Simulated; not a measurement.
**Kick test of a cell of TiOs**

The cell was found from a structure generator's guess, not taken from experiment.

All numbers below come from an electronic-structure code, DFT PBE, scalar-relativistic, plane waves, PAW. Settings: cutoff 420 eV, Γ-centred mesh 18×18×6 on the computed 4-atom cell, Gaussian smearing of 0.10 eV; no spin polarisation.

The cell below (4 atoms, space group P6_3/mmc (No. 194)) is relaxed within its symmetry.

```xyz
4
Lattice="2.9229 0.0000 0.0000 -1.4615 2.5313 0.0000 0.0000 0.0000 8.2594" Properties=species:S:1:pos:R:3 pbc="T T T"
Ti    0.0000    0.0000    0.0000
Ti    0.0000    0.0000    4.1297
Os    1.4615    0.8438    6.1945
Os    0.0000    1.6876    2.0648
```

For the test a repeat of it with 8 atoms (edges 2.92, 5.06, 8.26 Å) was strained at random (σ = 1.5 % a component), the atoms were moved at random (σ = 0.15 Å), and all was relaxed again on a coarse 8×4×4 mesh (in the run’s order of axes) with 0.20 eV smearing, with no symmetry imposed.

Spin–orbit coupling, which can matter for Os, is left out.

Q: Is the structure stable against such a distortion?

A: It returns, within 1 meV/atom of the unmoved cell on that mesh and with the same symmetry when read at 0.1 Å (Cmcm at 0.01 Å, so small strains and shifts remain). So it is stable against the distortions that fit this cell and that this random move excites. Modes that don't fit the cell aren't tested.

Wall times, where recorded: PBE single point (8 atoms), 5 s; PBE cell relaxation (2 runs, 4 to 8 atoms), 17 s to 2.1 min each. They ran on one thread of AMD EPYC 9R45 (Zen 5). Launch command: `dft run input.yaml --threads 1 --pin off --max-ram 2560MiB --backend cpu --events-out ev --progress --plain --runs-dir out`. This isn't a like-for-like benchmark. The hosts were shared, so the times are rough. The program was a development build.
